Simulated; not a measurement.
All numbers below come from an electronic-structure code, DFT PBE, scalar-relativistic, plane waves, PAW. Settings of the last relaxation (12-atom cell): 420 eV, 12×12×2 k points, Gaussian smearing of 0.02 eV, no spin polarisation.

Energies over the elements count from the elements' standard structures at the same level, with no fitted energy shifts.

**Question.** Give a relaxed trial structure of a trigonal narrow-gap semiconductor made of Al, Ga and Sb, with a gap near 0.5 eV, a formation energy near −0.16 eV/atom and a density near 4.30 g/cm³, in a cell of 12 atoms. Its symmetry should be P3m1 (No. 156).

**Answer.** Al5GaSb6, space group P3m1 (No. 156). Al on its first site is surrounded by 4 Sb at 2.69–2.70 Å; Al on its second site is surrounded by 4 Sb at 2.69–2.71 Å; around Ga lie 4 Sb at 2.69–2.70 Å; Sb on its first site has 4 Al at 2.69–2.70 Å; 8 more sites not described.

```cif
data_structure
_symmetry_space_group_name_H-M 'P 1'
_symmetry_Int_Tables_number 1
_cell_length_a 4.3876
_cell_length_b 4.3876
_cell_length_c 21.6754
_cell_angle_alpha 90.000
_cell_angle_beta 90.000
_cell_angle_gamma 120.000
_cell_volume 361.37
loop_
_atom_site_label
_atom_site_type_symbol
_atom_site_fract_x
_atom_site_fract_y
_atom_site_fract_z
_atom_site_occupancy
Al1 Al 0.66667 0.33333 0.16677 1
Al2 Al 0.66667 0.33333 0.50015 1
Al3 Al 0.66667 0.33333 0.83321 1
Al4 Al 0.33333 0.66667 0.00005 1
Al5 Al 0.33333 0.66667 0.33349 1
Ga1 Ga 0.33333 0.66667 0.66703 1
Sb1 Sb 0.66667 0.33333 0.29151 1
Sb2 Sb 0.66667 0.33333 0.62499 1
Sb3 Sb 0.66667 0.33333 0.95804 1
Sb4 Sb 0.33333 0.66667 0.12479 1
Sb5 Sb 0.33333 0.66667 0.45824 1
Sb6 Sb 0.33333 0.66667 0.79152 1
```

- Volume per atom: 30.11 Å³
- Density: 4.30 g/cm³
- Formation energy: −0.163 eV/atom
- Gap on the 12×12×2 mesh of the 12-atom cell: 0.48 eV

The cell was found from a structure generator's guess, not taken from experiment. The answer needn't be unique; the calculation gave this one.

Spin–orbit coupling, which can matter for Sb, is left out. Kohn–Sham gaps at this level usually fall short of measured ones. The missing spin–orbit coupling can work the other way here. Symmetry constrained the relaxation, so the result can be a saddle point.

Wall times with 12 atoms in the input, where recorded: PBE single point, 11 s; PBE cell relaxation (2 runs), 1.8 to 5.8 min each. They ran on one thread of Intel Xeon Platinum 8488C (Sapphire Rapids). Launch command: `dft run input.yaml --threads 1 --pin off --max-ram 2560MiB --backend cpu --events-out ev --progress --plain --runs-dir out`. Each time covers all that its run computed. The hosts were shared, and the program was a development build.
